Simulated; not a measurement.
**In$_{2}$O$_{3}$: reading a single point**

```
In O
1.0
     2.82218    4.65527    0.06073
    -2.79971    4.64230    0.00475
     0.04185   -3.06587    4.88767
In O
4 6
Direct
  0.33202 0.35461 0.03419
  0.16352 0.11878 0.40091
  0.65515 0.63740 0.92175
  0.89924 0.83422 0.56449
  0.51997 0.97961 0.78151
  0.20984 0.48201 0.71818
  0.96123 0.25364 0.76820
  0.45134 0.02093 0.24201
  0.72479 0.45666 0.24252
  0.08885 0.70681 0.26111
```

Level: PBE, no spin polarisation; 420 eV; 4×4×4 (shifted by 0, 0, 0.5 steps) mesh; cold occupations (width 0.0113 eV); the program, fixed geometry.

Band edges: Within 0.7 eV of the edges, the states project mainly on O p (94 %) below the gap and on In s (44 %), O p (23 %) and O s (22 %) above it.
Contacts: In–O at 1.90 Å: least valence density 0.90 e/Å³ and ELF 0.20 there. O–O at 2.38 Å: least valence density 0.24 e/Å³ and ELF 0.07 there, a closed-shell (ionic or weak) contact. These are pseudo-fields; inside the PAW spheres they differ from the all-electron ones.
Forces: The largest is on O6: 5.32 eV/Å, components (-2.22, 4.82, -0.35). It makes 131° with the line to a nearest neighbour, In1 at 1.98 Å.
Stress: The pressure is 15.6 GPa (compression positive), so with the atoms held at these fractions the cell would first expand; the forces are large, so a full relaxation may end otherwise. The principal stresses 7.8, 14.4, 24.5 GPa differ, so its shape would change too.
Electronic structure: The gap on the k mesh is 1.26 eV; the mesh may miss the band edges, so the true gap of this level can be smaller.
Formation energy: -1.24 eV an atom against the elements' usual phases (free molecules for gases, crystals otherwise, with no correction for O₂ or N₂), so it is bound against them; other compounds may still compete. Relaxing would lower it.

Origin: a strained cell with displaced atoms, so it need not be a known compound. Caveats: an odd or shifted mesh can miss the band edges, so this level's true gap may be smaller; atoms or cell far from equilibrium.

Run time: the run behind this (10 atoms in its input) took 31 s of wall time on 2 threads of Arm Neoverse N1. Launch command: `dft run input.yaml --threads 2 --pin off --max-ram 2560MiB --backend cpu --events-out ev --progress --plain --runs-dir out`. The host was shared with other jobs. The program was a development build.
